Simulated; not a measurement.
# Ge$_{3}$Rh: reading a single point

```
Rh Ge
1.0
     3.16592    0.00000    0.00000
     1.58296   -4.51811    0.00000
     0.00000    0.00000   -8.33781
Rh Ge
2 6
Direct
  0.23570 0.52860 0.63600
  0.76430 0.47140 0.13600
  0.63600 0.72800 0.41900
  0.36400 0.27200 0.91900
  0.95070 0.09860 0.64200
  0.04930 0.90140 0.14200
  0.63290 0.73420 0.84100
  0.36710 0.26580 0.34100
```

The numbers come from plane-wave PAW DFT: PBE, no spin polarisation, 420 eV, 10×10×4 Γ-centred k points, gaussian occupations (width 0.1133 eV). Nothing was relaxed.

**Question.** What happens at the Fermi level?

**Answer.** It is a metal, with about 4.6 states/eV a cell as the mean within 0.25 eV of the Fermi level, mostly Ge p (46 %), Rh d (31 %) and Ge s (19 %).

**Question.** What is the formation energy?

**Answer.** 0.10 eV an atom against the elements' usual phases (free molecules for gases, crystals otherwise, with no correction for O₂ or N₂), so at this geometry it isn't bound against them. Relaxing would lower it.

**Question.** Where is the largest force?

**Answer.** The largest is on Ge7 (and as large on other atoms): 0.87 eV/Å, components (0.00, -0.10, -0.86). It makes 136° with the line to a nearest neighbour, Rh1 at 2.51 Å, pointing away from it.

**Question.** Describe some of the short contacts.

**Answer.** Rh–Ge at 2.51 Å: least valence density 0.45 e/Å³ and ELF 0.41 there. Ge–Ge at 2.52 Å: least valence density 0.43 e/Å³ and ELF 0.64 there. These are pseudo-fields; inside the PAW spheres they differ from the all-electron ones.

Origin: a known structure type with other elements, at an estimated volume, so it need not be a known compound. Caveats: atoms or cell far from equilibrium.

The run behind this (8 atoms in its input) took 3.5 min on one thread (processor not recorded). The program was a development build.
